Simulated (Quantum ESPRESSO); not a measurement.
# LiTiO2 in Quantum ESPRESSO: the effect of functional

The system is LiTiO2.

```
CELL_PARAMETERS angstrom
2.97658 1.71853 10.80612
-1.48829 0.85926 5.40306
0.00000 -1.71853 5.40306
ATOMIC_POSITIONS crystal
Li 0.25000 0.50000 0.50000
Ti 0.00000 0.00000 0.00000
O 0.13335 0.26670 0.26670
O 0.36665 0.73330 0.73330
Li 0.75000 0.50000 0.50000
Ti 0.50000 0.00000 0.00000
O 0.63335 0.26670 0.26670
O 0.86665 0.73330 0.73330
```

The cell comes from a database or a generator and needn't be the stable form of this composition.

Alike in all runs:

* Program: Quantum ESPRESSO 7.5
* Task: single point
* Potentials or basis: PseudoDojo 0.5 SR PBE standard
* Cutoff: 1143 eV
* Density cutoff: 4572 eV
* k mesh: 2 × 4 × 4
* Occupations: gaussian, width 0.05 eV
* Spin: collinear spin, antiferromagnetic start
* Starting moments: [0.0, 1.0, 0.0, 0.0, -0.0, -1.0, -0.0, -0.0] μB
* Hubbard terms: Ti d U = 3 eV

**Question.** One run gave: gap on the mesh none; pressure -1.8 GPa; largest force 1.75 eV/Å. Which functional did it use?
A. PW91
B. RPBE
C. PBEsol
D. revPBE
E. LDA

**Answer.** C.

| functional | gap on the mesh (eV) | pressure (GPa) | largest force (eV/Å) |
| --- | --- | --- | --- |
| LDA | none | -6.5 | 1.57 |
| PBEsol | none | -1.8 | 1.75 |
| revPBE | none | 7.3 | 2.06 |
| RPBE | 1.04 | 10.9 | 2.16 |
| PW91 | 0.96 | 7.0 | 1.96 |

Caveats: all runs use coarse meshes; the potentials were made for another functional, which shifts forces and pressure.

A k mesh can miss the band edges.

A gap of «none» marks a metal or a gap under the smearing width.

Runs at the PBE level aren't shown here.

Wall-clock times with 8 atoms in the input: PW91+U single point, 5.3 min; RPBE+U single point, 6.3 min; PBEsol+U single point, 6.4 min; LDA+U single point, 8.9 min; revPBE+U single point, 11 min. They ran on 2 MPI ranks of Arm Neoverse V1. Launch command: `OMP_NUM_THREADS=1 mpirun -n 2 pw.x -nk 2 -in pw.in > pw.out`. This isn't a like-for-like benchmark. The hosts were shared with other jobs.
